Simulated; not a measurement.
**The perfect armchair WSe2 nanoribbon (N = 9, bare edges)**

What gap, if any, does the armchair WSe2 nanoribbon (N = 9, bare edges) have, and how does it change under strain?

Program: an electronic-structure code. Level of theory: DFT PBE, plane waves, PAW; relaxation of a wire's period, in the first sound run; inputs show where later runs differ. Results are calculated unless marked as measured.

## (1) The starting structure

The cell holds 27 atoms: 9 W and 18 Se. Its edges and angles: a = 20.280 Å, b = 10.360 Å, c = 5.750 Å, α = 90.0°, β = 90.0°, γ = 90.0°. Vacuum lies along a and b. The structure's axis is c.

## (2) The relaxed wire

Band widths follow the bond lengths, so the wire is relaxed first. The atoms and the third cell vector are free; the box across stays fixed as vacuum. Moments are seeded so that a magnetic state can form if it lies lower. A Fermi-Dirac smearing is set since the result may be a metal. The pressure printed is a third of the stress's trace over the whole box, vacuum included; only the stress along the axis is relaxed.

Contents of input.yaml:

```yaml
crystal:
  lattice:
    - [20.28, 0.0, 0.0]
    - [0.0, 10.36, 0.0]
    - [0.0, 0.0, 5.7504086811]
  atoms:
    - { symbol: W, position: [0.172583826, 0.5, 0.0], spin: 0.3 }
    - { symbol: W, position: [0.336291913, 0.5, 0.0] }
    - { symbol: W, position: [0.5, 0.5, 0.0] }
    - { symbol: W, position: [0.663708087, 0.5, 0.0] }
    - { symbol: W, position: [0.827416174, 0.5, 0.0], spin: 0.3 }
    - { symbol: Se, position: [0.172583826, 0.662162162, 0.333333333] }
    - { symbol: Se, position: [0.172583826, 0.337837838, 0.333333333] }
    - { symbol: Se, position: [0.336291913, 0.662162162, 0.333333333] }
    - { symbol: Se, position: [0.336291913, 0.337837838, 0.333333333] }
    - { symbol: Se, position: [0.5, 0.662162162, 0.333333333] }
    - { symbol: Se, position: [0.5, 0.337837838, 0.333333333] }
    - { symbol: Se, position: [0.663708087, 0.662162162, 0.333333333] }
    - { symbol: Se, position: [0.663708087, 0.337837838, 0.333333333] }
    - { symbol: Se, position: [0.827416174, 0.662162162, 0.333333333] }
    - { symbol: Se, position: [0.827416174, 0.337837838, 0.333333333] }
    - { symbol: W, position: [0.25443787, 0.5, 0.5] }
    - { symbol: W, position: [0.418145957, 0.5, 0.5] }
    - { symbol: W, position: [0.581854043, 0.5, 0.5] }
    - { symbol: W, position: [0.74556213, 0.5, 0.5] }
    - { symbol: Se, position: [0.25443787, 0.662162162, 0.833333333] }
    - { symbol: Se, position: [0.25443787, 0.337837838, 0.833333333] }
    - { symbol: Se, position: [0.418145957, 0.662162162, 0.833333333] }
    - { symbol: Se, position: [0.418145957, 0.337837838, 0.833333333] }
    - { symbol: Se, position: [0.581854043, 0.662162162, 0.833333333] }
    - { symbol: Se, position: [0.581854043, 0.337837838, 0.833333333] }
    - { symbol: Se, position: [0.74556213, 0.662162162, 0.833333333] }
    - { symbol: Se, position: [0.74556213, 0.337837838, 0.833333333] }
magnetization:
  spin_polarized: true
kpoints:
  mp_grid: { grid: [1, 1, 14] }
scf:
  occupations: { method: fermi_dirac, width: 0.05 }
hamiltonian:
  xc: pbe
relax:
  cell: { fix: [a, b, alpha, beta, gamma] }
  max_steps: 45
  f_tol: 0.03
```

The run is started by

```sh
dft run input.yaml --threads 4 --pin off --max-ram 16384MiB --backend cpu --events-out ev --progress --plain --runs-dir out
```

Numbers of over 12 decimals in the logs are rounded to 6 here.

The log of the run:

```text
Engine: dft, aarch64-unknown-linux-gnu
Pseudopotentials: kind: paw
Pseudopotential: W, paw, valence charge 14, recommended cutoff 420 eV (normal), W.paw
Pseudopotential: Se, paw, valence charge 16, recommended cutoff 420 eV (normal), Se.paw
Functional definition: PBE
  parameter kappa = 0.804
  parameter beta = 0.066725
  exchange = pbe_x(kappa = kappa, mu = beta*pi^2/3)
  correlation = pbe_c(beta = beta)
Crystal: 27 atoms, lattice volume = 1208.165 Å³
Basis set: ecut = 420 eV, 23619 PW (Γ), exchange–correlation on 288×144×80 points (8 copies of the dense FFT grid, shifted against one another)
Bands: 249, of which v1, the nominal top of the filled ones, is band 207 counted from 1 (206 counted from 0)
Symmetry: 4 space group operations
Space group: Pmm2 (ITA 25), of the structure as read, at distance tolerance 1.1e-4 Å
Magnetic group: BNS 25.57 (UNI 155), of the structure as read, at distance tolerance 1.1e-4 Å
k-points: 8 of 14 (time reversal used)
Non-local potential: W, projectors of the file, l = 0: 3, l = 1: 2, l = 2: 2, l = 3: 1
Non-local potential: Se, projectors of the file, l = 0: 2, l = 1: 2, l = 2: 3, l = 3: 1
PAW form: soft (Blöchl's): semilocal exchange-correlation on the pseudo side does not see the compensation charge
PAW one-centre angular grid: W, 590 points (default); XC on 64 Gauss nodes
PAW one-centre angular grid: Se, 590 points (default); XC on 64 Gauss nodes
Initial density: superposition of atomic densities (neutral atoms: chi_scale 0, normalization atom)
Starting moments: Σ|m| = 0.6 μB on 2 of 27 sites
Initial wavefunctions: pseudopotential atomic-orbital guess
Functional: x = pbe(κ = 0.804, μ = 0.219515), c = pbe(β = 0.066725)
SCF iter   1: F=—  HF=-191916.871179 eV  |F-HF|=—  |Δ(HF+E_count)|=         —  Δρ=1.36e-2 (↑1.36e-2 ↓1.31e-2)  dr2=1.83e1  dr2_m=8.63e-3  M=0.037 μB ∫|m|=0.600 μB  β_m=0.30  ethr=3.10e-3  ⟨swp⟩=7.1  Hψ=14443  notcnv=0  defer=55
Mixer restart at iter 1: flushing history
preconditioner: auto → Resta (q_TF=auto, 2.282 Å⁻¹)  ε∞=3.7  [insulator: Δε(μ)=0.234 eV  Ē_g=8.286 eV  σ=0.050 eV  W_gap=0.82  n_scr=244 (ndim 8)  ℏωp=13.6 eV  f_vac=0.492  D(μ)=0.83/eV (n_scr^D=2)  ε∞_Penn≈3.7  vacuum switching on, ρ_ref=5.0e-3 e/Å³]
spin=Collinear: Resta preconditioning applied to the charge; magnetization (m = ρ↑ − ρ↓) channel mixes plain (no charge-response kernel on spin).
SCF iter   2: F=—  HF=-191913.998281 eV  |F-HF|=—  |Δ(HF+E_count)|=    2.87e0  Δρ=9.01e-3 (↑9.01e-3 ↓9.00e-3)  dr2=6.00e0  dr2_m=3.32e-3  M=0.130 μB ∫|m|=0.570 μB  β_m=0.47  ethr=3.10e-3  ⟨swp⟩=2.4  Hψ=5093  notcnv=0  defer=394
preconditioner: auto → LDOS  [metal: Δε(μ)=0.111 eV  Ē_g=8.151 eV  σ=0.050 eV  W_gap=0.50  n_scr=244 (ndim 8)  ℏωp=13.6 eV  f_vac=0.493  D(μ)=2.91/eV (n_scr^D=6)]
spin=Collinear: LDOS preconditioning applied to the charge; magnetization (m = ρ↑ − ρ↓) channel mixes plain (no charge-response kernel on spin).
SCF iter   3: F=—  HF=-191912.639503 eV  |F-HF|=—  |Δ(HF+E_count)|=    1.36e0  Δρ=3.41e-3 (↑3.41e-3 ↓3.40e-3)  dr2=8.36e-1  dr2_m=9.05e-4  M=0.196 μB ∫|m|=0.544 μB  β_m=0.48  ethr=1.45e-3  ⟨swp⟩=3.0  Hψ=5442  notcnv=0  defer=394
SCF iter   4: F=—  HF=-191912.712560 eV  |F-HF|=—  |Δ(HF+E_count)|=   7.31e-2  Δρ=2.10e-3 (↑2.10e-3 ↓2.09e-3)  dr2=6.42e-1  dr2_m=5.11e-4  M=0.194 μB ∫|m|=0.531 μB  β_m=0.43  ethr=2.02e-4  ⟨swp⟩=3.2  Hψ=6217  notcnv=0  defer=448
SCF iter   5: F=—  HF=-191912.690180 eV  |F-HF|=—  |Δ(HF+E_count)|=   2.24e-2  Δρ=9.70e-4 (↑9.52e-4 ↓9.70e-4)  dr2=7.25e-2  dr2_m=3.10e-4  M=0.189 μB ∫|m|=0.516 μB  β_m=0.44  ethr=1.55e-4  ⟨swp⟩=2.0  Hψ=5058  notcnv=0  defer=448
SCF iter   6: F=—  HF=-191912.707623 eV  |F-HF|=—  |Δ(HF+E_count)|=         —  Δρ=7.80e-4 (↑7.47e-4 ↓7.80e-4)  dr2=6.14e-2  dr2_m=9.58e-4  M=0.145 μB ∫|m|=0.414 μB  β_m=0.44  ethr=1.75e-5  ⟨swp⟩=2.0  Hψ=5234  notcnv=0  defer=448
SCF iter   7: F=—  HF=-191912.716240 eV  |F-HF|=—  |Δ(HF+E_count)|=   8.62e-3  Δρ=7.14e-4 (↑7.00e-4 ↓7.14e-4)  dr2=7.91e-2  dr2_m=3.65e-4  M=0.143 μB ∫|m|=0.398 μB  β_m=0.32  ethr=1.48e-5  ⟨swp⟩=2.0  Hψ=5746  notcnv=0  defer=448
SCF iter   8: F=—  HF=-191912.710567 eV  |F-HF|=—  |Δ(HF+E_count)|=   5.67e-3  Δρ=4.12e-4 (↑4.03e-4 ↓4.12e-4)  dr2=2.33e-2  dr2_m=2.62e-4  M=0.140 μB ∫|m|=0.387 μB  β_m=0.66  ethr=1.48e-5  ⟨swp⟩=1.0  Hψ=4022  notcnv=0  defer=448
SCF iter   9: F=—  HF=-191912.710077 eV  |F-HF|=—  |Δ(HF+E_count)|=   4.89e-4  Δρ=2.75e-4 (↑2.75e-4 ↓2.75e-4)  dr2=1.31e-2  dr2_m=9.38e-5  M=0.129 μB ∫|m|=0.357 μB  β_m=0.45  ethr=5.62e-6  ⟨swp⟩=2.0  Hψ=4898  notcnv=0  defer=448
SCF iter  10: F=—  HF=-191912.708880 eV  |F-HF|=—  |Δ(HF+E_count)|=   1.20e-3  Δρ=7.87e-5 (↑7.87e-5 ↓6.55e-5)  dr2=2.29e-4  dr2_m=3.90e-5  M=0.124 μB ∫|m|=0.341 μB  β_m=0.55  ethr=3.18e-6  ⟨swp⟩=2.0  Hψ=4848  notcnv=0  defer=448
SCF iter  11: F=—  HF=-191912.708912 eV  |F-HF|=—  |Δ(HF+E_count)|=   3.26e-5  Δρ=4.79e-5 (↑4.30e-5 ↓4.79e-5)  dr2=9.57e-5  dr2_m=1.65e-5  M=0.118 μB ∫|m|=0.320 μB  β_m=0.52  ethr=5.52e-8  ⟨swp⟩=2.4  Hψ=5495  notcnv=0  defer=448
SCF iter  12: F=—  HF=-191912.708940 eV  |F-HF|=—  |Δ(HF+E_count)|=   2.82e-5  Δρ=3.34e-5 (↑3.19e-5 ↓3.34e-5)  dr2=9.09e-6  dr2_m=1.02e-5  M=0.113 μB ∫|m|=0.305 μB  β_m=0.74  ethr=2.31e-8  ⟨swp⟩=2.0  Hψ=5048  notcnv=0  defer=448
SCF iter  13: F=—  HF=-191912.708972 eV  |F-HF|=—  |Δ(HF+E_count)|=   3.13e-5  Δρ=3.13e-5 (↑3.13e-5 ↓2.77e-5)  dr2=8.99e-6  dr2_m=8.84e-6  M=0.107 μB ∫|m|=0.288 μB  β_m=0.87  ethr=2.20e-9  ⟨swp⟩=3.0  Hψ=7772  notcnv=0  defer=448
SCF iter  14: F=—  HF=-191912.709007 eV  |F-HF|=—  |Δ(HF+E_count)|=   3.55e-5  Δρ=2.73e-5 (↑2.73e-5 ↓2.58e-5)  dr2=2.06e-5  dr2_m=6.50e-6  M=0.098 μB ∫|m|=0.265 μB  β_m=0.75  ethr=2.17e-9  ⟨swp⟩=3.0  Hψ=8036  notcnv=0  defer=448
SCF iter  15: F=—  HF=-191912.709054 eV  |F-HF|=—  |Δ(HF+E_count)|=   4.64e-5  Δρ=2.88e-5 (↑2.88e-5 ↓2.65e-5)  dr2=6.53e-5  dr2_m=4.60e-6  M=0.086 μB ∫|m|=0.233 μB  β_m=0.25  ethr=2.17e-9  ⟨swp⟩=3.0  Hψ=8772  notcnv=0  defer=448  recentre
SCF iter  16: F=—  HF=-191912.709046 eV  |F-HF|=—  |Δ(HF+E_count)|=   7.96e-6  Δρ=2.16e-5 (↑2.16e-5 ↓2.09e-5)  dr2=2.98e-6  dr2_m=4.77e-6  M=0.087 μB ∫|m|=0.236 μB  β_m=0.50  ethr=2.17e-9  ⟨swp⟩=2.0  Hψ=5760  notcnv=0  defer=448
SCF iter  17: F=—  HF=-191912.709107 eV  |F-HF|=—  |Δ(HF+E_count)|=   6.14e-5  Δρ=1.63e-5 (↑1.62e-5 ↓1.63e-5)  dr2=2.01e-6  dr2_m=2.74e-6  M=0.065 μB ∫|m|=0.174 μB  β_m=0.69  ethr=7.20e-10  ⟨swp⟩=4.0  Hψ=9805  notcnv=0  defer=445
[...]
SCF iter   5: F=—  HF=-191914.394099 eV  |F-HF|=—  |Δ(HF+E_count)|=   5.00e-8  Δρ=2.34e-7 (↑1.93e-7 ↓2.34e-7)  dr2=2.72e-9  dr2_m=4.82e-11  M=0.000 μB ∫|m|=0.000 μB  β_m=0.52  ethr=4.35e-12  ⟨swp⟩=2.0  Hψ=4988  notcnv=0
SCF iter   6: F=—  HF=-191914.394099 eV  |F-HF|=—  |Δ(HF+E_count)|=   2.04e-9  Δρ=1.15e-7 (↑7.42e-8 ↓1.15e-7)  dr2=7.46e-10  dr2_m=2.46e-11  M=0.000 μB ∫|m|=0.000 μB  β_m=0.70  ethr=1.00e-12  ⟨swp⟩=2.0  Hψ=5258  notcnv=0
SCF iter   7: F=—  HF=-191914.394099 eV  |F-HF|=—  |Δ(HF+E_count)|=  6.69e-10  Δρ=7.92e-8 (↑7.43e-8 ↓7.92e-8)  dr2=2.36e-9  dr2_m=6.94e-12  M=0.000 μB ∫|m|=0.000 μB  β_m=0.51  ethr=1.00e-12  ⟨swp⟩=2.0  Hψ=4922  notcnv=0  recentre
SCF iter   8: F=-191914.394099 eV  HF=-191914.394099 eV  |F-HF|=2.33e-10  |Δ(HF+E_count)|=  2.62e-10  Δρ=5.22e-8 (↑5.22e-8 ↓2.77e-8)  dr2=1.86e-10  dr2_m=2.87e-12  M=0.000 μB ∫|m|=0.000 μB  ethr=1.00e-12  ⟨swp⟩=3.0  Hψ=12264  notcnv=0
the starting moments were not kept: the SCF closed with an absolute magnetisation of 1.8e-5 μB, where they sum to 0.6 μB in size (2 sites). That is at most 0.1 of that sum. Measured as dr2_m measures the in/out step, that magnetisation stands 9.3e-12 eV from none, at or under the dr2_threshold of 2.7e-10 eV: it is no larger than a step whose dr2_m would equal this threshold.
SCF 9 converged in 8 iterations: F = -191914.394099 eV  dr2 = 1.86e-10
  greatest PAW one-centre occupation: 1.000 electrons in one spin orbital (limit 2), on the Se atom at site 25 (counted from 0), in its partial waves of l = 2
relax step   9: F+E_penalty+E_count = -191914.39409941 eV  Δ(F+E_penalty+E_count) = +5.971e-4 eV  max|allowed force component| = 2.756e-2 eV/Å  Δτ_max = 0.0000 Å  P = +0.004 GPa  Ω = 1200.678 Å³  fix = [a, b, alpha, beta, gamma]  reactions: a -0.044, b +0.048 GPa  stress off target by 8.59e-3 GPa on what of the cell is left free  SCF on the basis re-selected at this cell (its energy is not comparable with the rows above)  (8 SCF iters)
basis re-selected at this cell: Δ(F+E_penalty+E_count) = +5.971e-4 eV, ΔP = +0.000 GPa vs the last step (what re-selecting the basis moved, of the pressure what is left beyond the Pulay correction that the steps carried, after the strain that the cell walked since its last selection, with what the two solves' SCF thresholds leave and, on support functions, any second-order correction that the steps lacked; it is no m [...]
SCF converged after 8 iterations
Magnetization: 0.0000 μB (207.0000 up, 207.0000 down)
Absolute magnetization: 0.0000 μB (∫|ρ↑−ρ↓|, with the PAW one-centre terms)
Spin contamination: 0.0000 ħ² per cell (⟨S²⟩ above its minimum at these occupations)
Per-site moments (μB) at R_I (Å): [(2.3442137287787292e-6, 1.010823), (-6.833648014532034e-7, 1.052822), (3.6859970433742707e-8, 1.050366), (-6.833648014287307e-7, 1.052822), (2.3442137287979717e-6, 1.010823), (-5.594876256873954e-7, 1.010823), (-5.594876253563502e-7, 1.010823), (6.234808595391497e-8, 1.052435), (6.234808596750787e-8, 1.052435), (1.5798327000024596e-8, 1.049790), (1.5798327097138127e-8, 1.049790), (6 [...]
Free energy (F): -191914.394099 eV
Harris-Foulkes:  -191914.394099 eV  (|F-HF|=2.33e-10)
Internal energy: -191914.387812 eV  (E = F + TS)
E sigma→0 (E₀):  -191914.390956 eV
Entropy (-TS):   -0.006287 eV (-0.233 meV/atom)
Fermi energy:    3.211119 eV
--- Per-component energies (eV) ---
  E_band       = -11545.791399
  E_kinetic    = 6178.209092
  E_local      = -180038.849918  (includes V_loc(G=0)·N_el)
  E_nonlocal   = -10706.891402
  E_hartree    = 87061.094476
  E_xc         = -4272.030675
  E_vxc        = -3907.829512  (∫ρ·V_xc dr)
  E_paw        = -111470.399181  (= ΣΔE_a)
  E_vpaw       = 2807.393234  (= ΣTr[D̂ρ^β])
  E_aug_tail   = -0.011140  (compensation charges beyond the density's cutoff)
  E_ewald      = 21334.490937
  E_smearing   = -0.006287  (= −TS)
  E_closure    = 0.000000  (closes the sum)
  Σ components = -191914.394099   (vs F -191914.394099, Δ=0.00e0)
--- Forces (eV/Å), atoms counted from 1 ---
  atom   1  W      0.01505934     0.00000000     0.01271960
  atom   2  W     -0.02367484     0.00000000    -0.00060982
  atom   3  W      0.00000000     0.00000000     0.00889896
  atom   4  W      0.02367484     0.00000000    -0.00060982
  atom   5  W     -0.01505934     0.00000000     0.01271960
  atom   6  Se     0.00280535    -0.01418549     0.00013054
  atom   7  Se     0.00280535     0.01418549     0.00013054
  atom   8  Se    -0.01175373     0.00272411    -0.00569113
  atom   9  Se    -0.01175373    -0.00272411    -0.00569113
  atom  10  Se     0.00000000     0.00588874    -0.00025385
  atom  11  Se     0.00000000    -0.00588874    -0.00025385
  atom  12  Se     0.01175373     0.00272411    -0.00569113
  atom  13  Se     0.01175373    -0.00272411    -0.00569113
  atom  14  Se    -0.00280535    -0.01418549     0.00013054
  atom  15  Se    -0.00280535     0.01418549     0.00013054
  atom  16  W      0.02755785     0.00000000    -0.01937580
  atom  17  W      0.00462686     0.00000000     0.01121700
  atom  18  W     -0.00462686     0.00000000     0.01121700
  atom  19  W     -0.02755785     0.00000000    -0.01937580
  atom  20  Se     0.00678831    -0.01105784     0.00840914
  atom  21  Se     0.00678831     0.01105784     0.00840914
  atom  22  Se    -0.00822492    -0.00230936    -0.00692013
  atom  23  Se    -0.00822492     0.00230936    -0.00692013
  atom  24  Se     0.00822492    -0.00230936    -0.00692013
  atom  25  Se     0.00822492     0.00230936    -0.00692013
  atom  26  Se    -0.00678831    -0.01105784     0.00840914
  atom  27  Se    -0.00678831     0.01105784     0.00840914
  max |Σ_I F_I| component: 6.92e-6 eV/Å
--- Stress (GPa, compression-positive) ---
       -0.044261       0.000000       0.000000
        0.000000       0.047637       0.000000
        0.000000       0.000000       0.008589
  P = ⅓ Tr σ = 0.0040 GPa (0.040 kbar)
--- Relaxed structure (8 steps of the walk, 8 accepted, 1 SCFs on fresh bases) ---
  F+E_penalty+E_count = -191914.39409941 eV   max|allowed force component| = 2.756e-2 eV/Å   (the final SCF, on the basis selected at the relaxed cell)
  cell:  # Å, volume = 1200.6783 Å³
    - [20.28, 0.0, 0.0]
    - [0.0, 10.36, 0.0]
    - [0.0, 0.0, 5.714773]
  atoms:
    - { symbol: W, position: [0.197159, 0.5, 0.030078] }
    - { symbol: W, position: [0.334178, 0.5, -0.014608] }
    - { symbol: W, position: [0.5, 0.5, 0.000324838] }
    - { symbol: W, position: [0.665822, 0.5, -0.014608] }
    - { symbol: W, position: [0.802841, 0.5, 0.030078] }
    - { symbol: Se, position: [0.167633, 0.660953, 0.326307] }
    - { symbol: Se, position: [0.167633, 0.339047, 0.326307] }
    - { symbol: Se, position: [0.334050, 0.654730, 0.333497] }
    - { symbol: Se, position: [0.334050, 0.345270, 0.333497] }
    - { symbol: Se, position: [0.5, 0.663353, 0.333249] }
    - { symbol: Se, position: [0.5, 0.336647, 0.333249] }
    - { symbol: Se, position: [0.665950, 0.654730, 0.333497] }
    - { symbol: Se, position: [0.665950, 0.345270, 0.333497] }
    - { symbol: Se, position: [0.832367, 0.660953, 0.326307] }
    - { symbol: Se, position: [0.832367, 0.339047, 0.326307] }
    - { symbol: W, position: [0.248461, 0.5, 0.522673] }
    - { symbol: W, position: [0.419441, 0.5, 0.503230] }
    - { symbol: W, position: [0.580559, 0.5, 0.503230] }
    - { symbol: W, position: [0.751539, 0.5, 0.522673] }
    - { symbol: Se, position: [0.254667, 0.679271, 0.818551] }
    - { symbol: Se, position: [0.254667, 0.320729, 0.818551] }
    - { symbol: Se, position: [0.418223, 0.663327, 0.834253] }
    - { symbol: Se, position: [0.418223, 0.336673, 0.834253] }
    - { symbol: Se, position: [0.581777, 0.663327, 0.834253] }
    - { symbol: Se, position: [0.581777, 0.336673, 0.834253] }
    - { symbol: Se, position: [0.745333, 0.679271, 0.818551] }
    - { symbol: Se, position: [0.745333, 0.320729, 0.818551] }
```

It took 48 min on 4 threads of Arm Neoverse V1, shared host; peak memory 6.6 GiB; 3.2 h of CPU time.

The steps of the relaxation:

| step | energy less that of the first step (eV) | largest force component (eV/Å) | pressure (GPa) | volume (Å³) |
| --- | --- | --- | --- | --- |
| 1 | 0.0000 | 2.2676 | -0.98 | 1208.17 |
| 2 | -0.9964 | 0.6132 | 0.20 | 1197.98 |
| 3 | -1.5364 | 0.3710 | 0.29 | 1193.26 |
| 4 | -1.5804 | 0.4426 | -0.13 | 1207.20 |
| 5 | -1.6746 | 0.1455 | -0.03 | 1202.10 |
| 6 | -1.6774 | 0.1136 | -0.01 | 1201.76 |
| 7 | -1.6809 | 0.1678 | 0.03 | 1202.51 |
| 8 | -1.6855 | 0.0275 | 0.00 | 1200.68 |
| 9* | -1.6849 | 0.0276 | 0.00 | 1200.68 |

Relaxation steps marked * repeat the geometry before them on a plane-wave basis chosen anew for their cell, so energy and pressure can jump there.

The run keeps the 4 symmetry operations that it works with, so distortions that break them were not tested.

| cell as run | before | after | change |
| --- | --- | --- | --- |
| c (Å) | 5.750 | 5.715 | -0.6 % |

The atoms that moved most (Å, along periodic axes as changes of fractional coordinates times the final cell, across vacuum about the mean position):

| atom | dx | dy | dz | length |
| --- | --- | --- | --- | --- |
| W1 | 0.498 | 0.000 | 0.172 | 0.527 |
| W5 | -0.498 | 0.000 | 0.172 | 0.527 |
| Se27 | -0.005 | -0.177 | -0.084 | 0.196 |
| Se21 | 0.005 | -0.177 | -0.084 | 0.196 |
| Se26 | -0.005 | 0.177 | -0.084 | 0.196 |
| Se20 | 0.005 | 0.177 | -0.084 | 0.196 |
| W16 | -0.121 | 0.000 | 0.130 | 0.177 |
| W19 | 0.121 | 0.000 | 0.130 | 0.177 |

This step gave:

* energy at zero smearing: -191914.3910 eV
* cell length along the wire: 5.715 Å

The cell's length comes to 5.715 Å with no moment.

[end of part 1 of 3]

[Logs are printed without paths, hosts, clocks, repeated set-up lines and the standing remarks that a program may print on its own settings, such as how far it seeks lower states.]

[Hosts, paths, dates, database ids (printed as entryN), source tags and the programs' standing remarks are cut or masked in the printed files.]
